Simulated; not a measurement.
Relaxing LiSc3

Level of theory: DFT PBE, scalar-relativistic, plane waves, PAW.

The start puts LiSc3 on the Li3N structure type (P6/mmm, No. 191), with Li in place of N, Sc in place of Li, at a guessed volume.

The final relaxation ran on this input, with the default PAW datasets:

```yaml
crystal:
  lattice:
    - [5.0705916753, 0.0, 0.0]
    - [-2.5352958377, 4.391261203, 0.0]
    - [0.0, 0.0, 4.5923067227]
  atoms:
    - { symbol: Li, position: [0.0, 0.0, 0.0] }
    - { symbol: Sc, position: [0.0, 0.0, 0.5] }
    - { symbol: Sc, position: [0.3333333333, 0.6666666667, 0.0] }
    - { symbol: Sc, position: [0.6666666667, 0.3333333333, 0.0] }
basis:
  ecutwfc: 420
kpoints:
  mp_grid: { grid: [12, 12, 10] }
hamiltonian:
  xc: pbe
scf:
  occupations: { method: gaussian, width: 0.1 }
output:
  forces: true
  stress: true
  eigenvalues: true
relax:
  adjacent_minimum: "off"
  f_tol: 0.01
  max_steps: 80
  cell: { stress_tol: 0.05 }
```

Launched as:

```bash
dft run input.yaml --threads 1 --pin off --max-ram 2560MiB --backend cpu --events-out ev --progress --plain --runs-dir out
```

It took 75 s on 1 thread of Arm Neoverse V2, on a shared host, peak memory 0.5 GiB.

The program printed at the end:

```
SCF converged after 8 iterations
Free energy (F): -6609.121386 eV
Harris-Foulkes:  -6609.121386 eV  (|F-HF|=0.00e0)
Internal energy: -6609.082136 eV  (E = F + TS)
E sigma→0 (E₀):  -6609.101761 eV
Entropy (-TS):   -0.039250 eV (-9.812 meV/atom)
Fermi energy:    6.536118 eV
--- Per-component energies (eV) ---
  E_band       = -678.394515
  E_kinetic    = 801.138587
  E_local      = -3090.372912  (includes V_loc(G=0)·N_el)
  E_nonlocal   = 218.938213
  E_hartree    = 1075.389596
  E_xc         = -320.751679
  E_vxc        = -397.290589  (∫ρ·V_xc dr)
  E_paw        = -2888.090421  (= ΣΔE_a)
  E_vpaw       = -361.587049  (= ΣTr[D̂ρ^β])
  E_aug_tail   = 0.000044  (compensation charges beyond the density's cutoff)
  E_ewald      = -2405.333563
  E_smearing   = -0.039250  (= −TS)
  E_closure    = 0.000000  (closes the sum)
  Σ components = -6609.121386   (vs F -6609.121386, Δ=0.00e0)
--- Forces (eV/Å), atoms counted from 1 ---
  atom   1  Li     0.00000000     0.00000000     0.00000000
  atom   2  Sc     0.00000000     0.00000000     0.00000000
  atom   3  Sc     0.00000000     0.00000000     0.00000000
  atom   4  Sc     0.00000000     0.00000000     0.00000000
  max |Σ_I F_I| component: 9.25e-18 eV/Å
--- Stress (GPa, compression-positive) ---
       -0.000440       0.000000       0.000000
        0.000000      -0.000440       0.000000
        0.000000       0.000000      -0.003473
  P = ⅓ Tr σ = -0.0015 GPa (-0.015 kbar)
--- Relaxed structure (4 steps of the walk, 4 accepted, 1 SCFs on fresh bases) ---
  F+E_penalty+E_count = -6609.12138574 eV   max|allowed force component| = 3.238e-17 eV/Å   (the final SCF, on the basis selected at the relaxed cell)
  cell:  # Å, volume = 102.2226 Å³
    - [5.079773, 0.000000, 0.0]
    - [-2.539886, 4.399212, 0.0]
    - [0.0, 0.0, 4.574331]
  atoms:
    - { symbol: Li, position: [0.000000, 0.000000, 0.0] }
    - { symbol: Sc, position: [0.000000, 0.000000, 0.5] }
    - { symbol: Sc, position: [0.333333, 0.666667, 0.0] }
    - { symbol: Sc, position: [0.666667, 0.333333, 0.0] }
```

Total energies depend on the potentials used, so only differences within one code and one set of settings carry meaning.

The result has space group P6/mmm (No. 191). Li has 2 Sc at 2.29 Å and 6 Sc at 2.93 Å; around Sc on Wyckoff site b (1 atom of the primitive cell) lie 2 Li at 2.29 Å; around Sc on Wyckoff site c (2 atoms of the primitive cell) lie 3 Li at 2.93 Å and 3 Sc at 2.93 Å.

Against the elements it lies at 0.75 eV/atom. The zero of energy is the elements' standard structures at the same level; no fitted shifts are applied.

The k mesh leaves about 4 meV/atom of noise in metals.

A structure relaxed within its symmetry needn't be a true minimum.